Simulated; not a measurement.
The elements of this relaxed trial crystal are hidden behind letters.

```
lattice vectors (Å)
   3.3085    0.0000    0.0000
   0.0000    3.3085    0.0000
   0.0000    0.0000    4.8847
fractional positions
X 0.5000 0.5000 0.8503
X 0.0000 0.0000 0.1646
Z 0.5000 0.5000 0.3246
Q 0.0000 0.0000 0.6606
```

Computed with an electronic-structure code, DFT PBE, scalar-relativistic, plane waves, PAW. Settings of the last relaxation (4-atom cell): 420 eV, 14×14×10 k points, Gaussian smearing of 0.10 eV, no spin polarisation.

| Property | Result |
| --- | --- |
| Space group | P4mm (No. 99) |
| Conventional cell | a = 3.308 Å, c = 4.885 Å |
| Volume per atom | 13.37 Å³ |
| Density | 9.63 g/cm³ |
| Formation energy | −0.49 eV/atom |
| Gap on the 14×14×10 mesh of the 4-atom cell | 0 eV (a metal) |

Energies are uncorrected and count from the elements' standard states at the same level.

Task: X is a p-block element of period 3, Z is a d-block element of period 4 and Q is a d-block element of period 6. Which elements are they?

Result: X = Si, Z = Ni, Q = Pt, so the formula is Si2NiPt. Density times volume gives a mean mass of 9.63 × 13.37/1.6605 = 77.5 u per atom, and this set has 77.5 u. Around Si on its first site lie 1 Ni at 2.32 Å, 4 Pt at 2.52 Å, 1 Ni at 2.57 Å and 4 Si at 2.80 Å; Ni is surrounded by 1 Si at 2.32 Å, 5 Si at 2.47–2.57 Å and 4 Pt at 2.86 Å; Pt has 6 Si at 2.42–2.52 Å and 4 Ni at 2.86 Å; 1 more site not described. Other sets within the hints have nearly the same mass, so mass alone doesn't settle it; this one was computed.

Spin–orbit coupling, which can matter for Pt, is left out. Trial moments died out on the coarse mesh, so the last step has no spin; another magnetic start might hold. Symmetry constrained the relaxation, so the result can be a saddle point.

Wall time of the runs with 4 atoms in the input, where recorded: PBE single point, 7.5 s; PBE cell relaxation (2 runs), 42 to 54 s each. They ran on 4 threads of Intel Xeon Platinum 8259CL (Skylake/Cascade Lake). Launch command: `dft run input.yaml --threads 4 --pin off --max-ram 8192MiB --backend cpu --events-out ev --progress --plain --runs-dir out`. The times give a sense of scale, and aren't a controlled comparison. The hosts were shared, so the times are rough. The program was a development build.
